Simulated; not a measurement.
# Sb started on a Zn site in zincblende ZnSe, 64 atoms, charge −1

All numbers come from an electronic-structure code (PAW, plane waves, no spin–orbit coupling) at the single k point (¼, ¼, ¼) without its symmetry partners. The atoms were relaxed with PBEsol in a fixed cell; other functionals are single points on those atoms unless said otherwise. The valence top and gap of the host come from its small cell on a dense mesh, with the band extrema sought between the mesh points, lined up by the mean potential, PBEsol gap 1.24 eV, HSE06 gap 2.50 eV. The charge correction uses an assumed dielectric constant of 8.6.

Cell: a = 11.267 Å, b = 11.267 Å, c = 11.267 Å, α = 90.00°, β = 90.00°, γ = 90.00°.

Nearest atoms after relaxation, from the placed atom (for vacancies from the middle of the vacant sites): Se at 2.76 Å, Se at 2.76 Å, Se at 2.76 Å, Zn at 3.18 Å, Zn at 3.21 Å, Zn at 3.23 Å, Se at 3.33 Å.

Chemical potentials μ are those of reference phases of the elements at zero temperature by the same functional (the usual solids, diamond for C, grey Sn, and the molecules H2, N2, O2, F2, Cl2, Br2 and S8).

```csv
functional,E(defect) − E(host) − Σ nμ + q·E_VBM (eV),monopole (eV),alignment (eV),formation energy at E_F = VBM (eV),moment (μB),"wall time, shared host"
PBEsol,4.88,0.21,-0.10,4.99,0 (no spin),9.1 s on NVIDIA GB200 (relaxation)
```

Problem. Estimate the formation energy and moment that HSE06 gives on these atoms.

Solution. 6.41 eV at E_F = VBM (6.29 eV before the monopole term 0.21 eV and the alignment -0.09 eV), moment 0 (no spin).

Problem. How does the monopole term follow by hand for this cubic cell?

Solution. q²·α·e²/(4πε₀)/(2εL) with the Madelung constant α = 2.837 and e²/4πε₀ = 14.40 eV·Å: 1 × 2.837 × 14.40 / (2 × 8.6 × 11.267) = 0.21 eV.

HSE06 one-electron levels near the gap (the ten most localised at most), from the host's valence top, not corrected for the charge's images:

| level (eV) | spin | filling | atoms sharing it | element of the atom with most weight |
| --- | --- | --- | --- | --- |
| -0.16 | both | 2.00 | 46.4 | spread |
| -0.16 | both | 2.00 | 46.5 | spread |
| 0.39 | both | 2.00 | 7.0 | Se |
| 2.05 | both | 2.00 | 4.9 | Sb |

The charge may sit partly in a band of the host, at the cell's one k point and not at the band edge; then the formation energy is too high and the charge correction doesn't apply as it stands.

All elements are taken at their own reference at once; growth conditions shift these energies, within the limits that competing phases set.

One k point and a cell of this size can leave errors of several tenths of an eV in such numbers.
